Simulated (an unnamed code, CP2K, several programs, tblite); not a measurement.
Energy against volume for an ordered 4-atom cell of ZnSnN2 on the wurtzite lattice (P3m1), at fixed shape and fractional coordinates, computed by several methods (PBE and r2SCAN, where shown, with plane waves in the unnamed code); the cell shown is that of r2SCAN. With free coordinates or axes held, a curve is too stiff, and on another method's shape its minimum isn't the method's own volume. The symmetry is P3m1 (No. 156, trigonal); a = 3.388 Å, c = 5.465 Å in the conventional setting, 13.58 Å³ an atom. Zn has 4 N at 2.03–2.10 Å; Sn has 4 N at 2.02–2.11 Å; N has 1 Zn at 2.10 Å and 3 Sn at 2.11 Å; N has 1 Sn at 2.02 Å and 3 Zn at 2.03 Å. These are computed values for a spin-unpolarised cell that may be hypothetical; none is a measurement. Energies count from each curve's lowest point; fits are third-order Birch-Murnaghan.

```
Zn Sn N
1.0
     3.38847    0.00000    0.00000
    -1.69423    2.93450    0.00000
     0.00000    0.00000    5.46457
Zn Sn N
1 1 2
Direct
  0.33333 0.66667 0.98423
  0.66667 0.33333 0.51410
  0.33333 0.66667 0.36853
  0.66667 0.33333 0.88313
```

r2SCAN, on the shape of its own relaxed cell:
```tsv
V (Å³/atom)	E (meV/atom)
12.769	26.18
13.177	6.16
13.584	0.00
13.992	5.57
14.399	21.05
```
V₀ = 13.58 Å³ an atom and B₀ = 153 GPa.

light PBE (260 eV and a coarse mesh), on the shape of the cell shown:
```csv
V (Å³/atom),E (meV/atom)
12.497,97.47
13.041,41.49
13.584,0.00
14.128,3.82
14.671,14.19
15.214,35.36
```
The points scatter about the fit by more than 0.3 meV an atom, since at so low a cutoff the number of plane waves jumps with the volume, so no fit is quoted.

**Question.** PBE, on the shape of its own relaxed cell, gives
```
V (Å³/atom)  E (meV/atom)
     13.193         23.59
     13.614          5.57
     14.035          0.00
     14.456          5.00
     14.877         18.82
```
What equilibrium volume and bulk modulus follow?

**Answer.** V₀ = 14.03 Å³ an atom and B₀ = 133 GPa.

**Question.** GFN1-xTB (tblite), on the shape of the cell shown, as a cluster of 72 atoms at the zone centre, gives
```tsv
V (Å³/atom)	E (meV/atom)
11.954	63.02
12.769	14.39
13.584	0.00
14.399	8.89
15.214	34.18
```
What equilibrium volume and bulk modulus follow?

**Answer.** V₀ = 13.63 Å³ an atom and B₀ = 75 GPa.

**Question.** PBE/SZV (CP2K), on the shape of the cell shown, gives

| V (Å³/atom) | E (meV/atom) |
| --- | --- |
| 11.954 | 271.05 |
| 12.769 | 116.86 |
| 13.584 | 32.94 |
| 14.399 | 0.00 |
| 15.214 | 5.51 |

What equilibrium volume and bulk modulus follow?

**Answer.** V₀ = 14.67 Å³ an atom and B₀ = 121 GPa.

Wall time of the runs, where recorded: PBE single point in the unnamed code (11 runs, 4 atoms), 0.78 to 3.6 s each on 2 threads; r2SCAN single point in the unnamed code (5 runs, 4 atoms), 6.9 to 8.6 s each on 2 threads. They ran on Arm Neoverse V1. The times give a sense of scale, and aren't a controlled comparison. The hosts were shared, and the unnamed code was a development build.
